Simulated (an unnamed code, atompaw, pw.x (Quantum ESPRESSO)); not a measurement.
## Equation-of-state test of one PAW (atompaw) potential (Zr)

* Element: zirconium (Zr)
* Generator: atompaw 4.2.0.5
* Type: PAW
* Functional: PBEsol
* Relativity: scalar-relativistic
* Frozen core: [Ar] 3d10
* Valence charge: 12
* Reference configuration: 4s2 4p6 4d2 5s2 5p0
* Partial waves: 4s (bound): rc 1.60 bohr; 5s (bound): rc 2.35 bohr; 4p (bound): rc 1.80 bohr; 5p (bound, empty): rc 2.35 bohr; 4d (bound): rc 1.80 bohr; 4d channel at 0.25 Ry: rc 1.80 bohr
* Local potential: bessel scheme, radius 2.05 bohr
* Core correction: smooth core density matched at 1.24 bohr
* Augmentation charge: sinc compensation charge, radius 1.95 bohr; PAW radius 2.35 bohr; waves and projectors: custom rrkj vanderbiltortho

Atomic tests: cutoffs needed: 30 Ry and 45 Ry (the cutoffs (Ry, on a coarse ladder) from which the occupation-weighted sum of valence levels, in a spherical-Bessel basis at the reference potential, stays within 10 and 1 mRy of its value at 400 Ry); ghost test: no extra level below or beside the all-electron valence levels (s, p, d, f tested) (spherical-Bessel basis up to 400 Ry, 20 bohr box); lowest eigenvalue of the overlap operator: 0.07 (s channel).

Crystal test: bcc Zr in pw.x 7.5, no spin, 13³ k-points, Fermi–Dirac smearing 0.01 Ry, cutoffs 55/550 Ry. The reference is all-electron LAPW (unnamed code) with the same functional, mesh and smearing; V0 and B0 come from Birch–Murnaghan fits to the pressures at five volumes. Errors are pseudo minus all-electron; Δ is the rms difference of the E(V) curves that follow from these fits, minima aligned, over ±6 % about the mean V0. Mesh and smearing are coarse, so the numbers serve the comparison and aren't converged zero-temperature values; the lattice is a test structure that the element need not adopt.

```
V (Å³/atom)  P all-electron (GPa)  P pseudo (GPa)
     21.067                  4.13            4.92
     21.622                  1.50            2.21
     22.176                 -0.86           -0.23
     22.730                 -2.98           -2.41
     23.285                 -4.88           -4.37
```

All-electron: a0 = 3.529 Å (V0 = 21.97 Å³/atom), B0 = 92.2 GPa.

Pseudopotential: mean pressure error (GPa): +0.64; a0 (Å): 3.537; a0 error (%): +0.23; B0 error (%): +0.7; Δ (meV/atom): 3.2.

Question: At the middle volume, how do free energy and pressure move when the wave cutoff is lowered (ecutrho held at 550 Ry)?

Answer:

```csv
cutoff (Ry),shift of F (meV/atom),shift of P (GPa)
25,+167.1,-6.88
33,+36.3,-0.50
44,+7.5,-0.20
```

Input at the middle volume:

```
&control
  calculation='scf', prefix='x', pseudo_dir='./', outdir='./tmp', tstress=.true., disk_io='low'
/
&system
  ibrav=0, nat=1, ntyp=1, ecutwfc=55, ecutrho=550, nbnd=14,
  occupations='smearing', smearing='fd', degauss=0.01
/
&electrons
  conv_thr=1e-09, mixing_beta=0.4, electron_maxstep=70
/
ATOMIC_SPECIES
Zr 1.0 Zr.UPF
CELL_PARAMETERS angstrom
  -1.76986880 1.76986880 1.76986880
  1.76986880 -1.76986880 1.76986880
  1.76986880 1.76986880 -1.76986880
ATOMIC_POSITIONS crystal
Zr 0.0000 0.0000 0.0000
K_POINTS automatic
13 13 13 0 0 0
```

```bash
pw.x < Zr.scf.in > Zr.scf.out
```

Lines of the output:

```
Message from routine setup:
     using ibrav=0 with symmetry is DISCOURAGED, use correct ibrav instead
     lattice parameter (alat)  =       5.7930  a.u.
     unit-cell volume          =     149.6511 (a.u.)^3
     number of electrons       =        12.00
     number of Kohn-Sham states=           14
     kinetic-energy cutoff     =      55.0000  Ry
     charge density cutoff     =     550.0000  Ry
     scf convergence threshold =      1.0E-09
     Exchange-correlation= SLA PW PSX PSC
     number of k points=    84  Fermi-Dirac smearing, width (Ry)=  0.0100
     iteration #  1     ecut=    55.00 Ry     beta= 0.40
     total energy              =    -303.09606797 Ry
     estimated scf accuracy    <       0.03461473 Ry
     iteration #  2     ecut=    55.00 Ry     beta= 0.40
     total energy              =    -303.09629366 Ry
     estimated scf accuracy    <       0.00565870 Ry
     iteration #  3     ecut=    55.00 Ry     beta= 0.40
     total energy              =    -303.09700310 Ry
     estimated scf accuracy    <       0.00018074 Ry
     iteration #  4     ecut=    55.00 Ry     beta= 0.40
     total energy              =    -303.09704272 Ry
     estimated scf accuracy    <       0.00003362 Ry
     iteration #  5     ecut=    55.00 Ry     beta= 0.40
     total energy              =    -303.09704510 Ry
     estimated scf accuracy    <       0.00000122 Ry
     iteration #  6     ecut=    55.00 Ry     beta= 0.40
     total energy              =    -303.09704530 Ry
     estimated scf accuracy    <       0.00000010 Ry
     iteration #  7     ecut=    55.00 Ry     beta= 0.40
     total energy              =    -303.09704532 Ry
     estimated scf accuracy    <       0.00000004 Ry
     iteration #  8     ecut=    55.00 Ry     beta= 0.40
     total energy              =    -303.09704532 Ry
     estimated scf accuracy    <          1.4E-09 Ry
     iteration #  9     ecut=    55.00 Ry     beta= 0.40
     the Fermi energy is    13.9864 ev
!    total energy              =    -303.09704532 Ry
     estimated scf accuracy    <          2.0E-11 Ry
     smearing contrib. (-TS)   =      -0.00787492 Ry
     The total energy is F=E-TS. E is the sum of the following terms:
     one-electron contribution =     -13.57692780 Ry
     hartree contribution      =      15.90894333 Ry
     xc contribution           =     -13.83131160 Ry
     ewald contribution        =     -78.34341013 Ry
     one-center paw contrib.   =    -213.24646420 Ry
     convergence has been achieved in   9 iterations
          total   stress  (Ry/bohr**3)                   (kbar)     P=       -2.27
```

The run at the middle volume (84 k-points, 9 iterations) took about 20 s on one core of a shared host (Intel(R) Xeon(R) Platinum 8488C, 96 threads, 744 GiB, load 40).
